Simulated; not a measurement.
All numbers below come from DFT PBE, scalar-relativistic, plane waves, PAW. Settings: cutoff 420 eV, Γ-centred meshes spaced at most about 0.3 Å⁻¹, and about 0.25 Å⁻¹ or finer for metals (2π included), Gaussian smearing. No spin polarisation.

These are static total energies at zero pressure.

Two relaxed structures of InGa3As2:

A.

```xyz
6
Lattice="2.6163 1.5105 5.8223 -2.6163 1.5105 5.8223 0.0000 -3.0211 5.8223" Properties=species:S:1:pos:R:3 pbc="T T T"
In    0.0000    0.0000    8.7335
Ga   -1.3082   -0.7553    5.8223
Ga    1.3082   -0.7553    5.8223
Ga    0.0000    1.5105    5.8223
As    0.0000    0.0000   14.2278
As    0.0000    0.0000    3.2391
```

B.

```xyz
6
Lattice="6.4907 0.0000 0.0000 -3.2453 5.6211 0.0000 0.0000 0.0000 3.8736" Properties=species:S:1:pos:R:3 pbc="T T T"
In    0.0000    0.0000    0.0000
Ga    3.2453    0.0000    1.9368
Ga    1.6227    2.8105    1.9368
Ga   -1.6227    2.8105    1.9368
As    0.0000    3.7474    0.0000
As    3.2453    1.8737    0.0000
```

Task: Which would you expect to be lower, and how large is the difference?

Result: B is lower, by 140 meV/atom. A has space group R-3m (No. 166), 23.0 Å³/atom and no gap on its mesh; B has space group P6/mmm (No. 191), 23.6 Å³/atom and no gap. Counting As atoms around Ga and In (those within 1.25 times the shortest such distance or 1.15 times the sum of covalent radii, 1.27 where that leaves under three; the shortest distance is added where it exceeds 1.18 times the sum of covalent radii), A has In 6, Ga 2 from 3.0 Å and B has In 6 from 3.7 Å, Ga 4. Even the lower one lies +0.11 eV/atom against the reference forms of the elements (uncorrected), so neither is stable at this level. In A, In has 6 As at 3.04 Å and 6 Ga at 3.28 Å; around Ga lie 4 Ga at 2.62 Å, 2 As at 2.99 Å and 2 In at 3.28 Å; As has 3 Ga at 2.99 Å, 3 In at 3.04 Å and 3 As at 3.09 Å. In B, around In lie 6 As at 3.75 Å, 12 Ga at 3.78 Å and 2 In at 3.87 Å; Ga has 4 As at 2.69 Å, 4 Ga at 3.25 Å and 4 In at 3.78 Å; As has 6 Ga at 2.69 Å, 5 As at 3.75–3.87 Å and 3 In at 3.75 Å. Both come from invented guesses.

Cells relaxed within their symmetry can be saddle points.
